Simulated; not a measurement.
Method: DFT PBE, scalar-relativistic, plane waves, PAW. All cells share a 420 eV cutoff and Γ-centred k meshes spaced at most about 0.3 Å⁻¹ (about 0.25 or finer for metals, 2π included). No spin polarisation.

Temperature and zero-point effects are left out.

Two forms of Ge3P5 were relaxed alike.

A.

Space group R3m:H (No. 160). a = 7.215 Å, b = 7.215 Å, c = 9.493 Å, α = 90.00°, β = 90.00°, γ = 120.00°
```
atom  site  symmetry       x       y       z
  Ge    9b        .m  0.6728  0.8364  0.0987
   P    9b        .m  0.5099  0.0198  0.2291
   P    3a        3m  0.3333  0.6667  0.9038
   P    3a        3m  0.3333  0.6667  0.4462
```

B.

Space group R3m:H (No. 160). a = 7.140 Å, b = 7.140 Å, c = 12.119 Å, α = 90.00°, β = 90.00°, γ = 120.00°
| atom | site | symmetry | x | y | z |
| --- | --- | --- | --- | --- | --- |
| Ge | 9b | .m | 0.6710 | 0.8355 | 0.3253 |
| P | 3a | 3m | 0.3333 | 0.6667 | 0.6867 |
| P | 9b | .m | 0.1642 | 0.8358 | 0.0988 |
| P | 3a | 3m | 0.3333 | 0.6667 | 0.4143 |

Problem. Which form is favoured at zero pressure, and by what margin per atom?

Solution. A is lower, by 80 meV/atom. A has space group R3m (No. 160), 17.8 Å³/atom and no gap on its mesh; B has space group R3m (No. 160), 22.3 Å³/atom and no gap. Counting P atoms around Ge (those within 1.25 times the shortest such distance or 1.15 times the sum of covalent radii, 1.27 where that leaves under three; a plus sign parts nearer from farther groups), A has Ge 3+3 and B has Ge 3+1. A and B both hold P–P units of three or more atoms. The denser one is the lower, and pressure would at first widen the difference. Even the lower one lies +0.05 eV/atom against the reference forms of the elements (uncorrected), so neither is stable at this level. In A, around Ge lie 3 P at 2.43–2.49 Å and 3 P at 2.78–2.81 Å; P on a site of symmetry m is surrounded by 1 P at 2.25 Å, 2 Ge at 2.49 Å and 2 Ge at 2.78 Å; P on a site of symmetry 3m has 3 Ge at 2.43 Å and 3 Ge at 2.81 Å; 1 more site not described. In B, Ge is surrounded by 3 P at 2.35–2.44 Å and 1 P at 2.74 Å; P on a site of symmetry 3m has 3 P at 2.24 Å; P on a site of symmetry m has 1 P at 2.24 Å, 2 Ge at 2.44 Å and 1 Ge at 2.74 Å; 1 more site not described. Both come from invented guesses.

In R3m at 17.8 Å³/atom, R3m at 22.3 Å³/atom an odd number of electrons in the primitive cell allows no gap without spin; a larger cell or a magnetic state could open one. Cells relaxed within their symmetry can be saddle points.
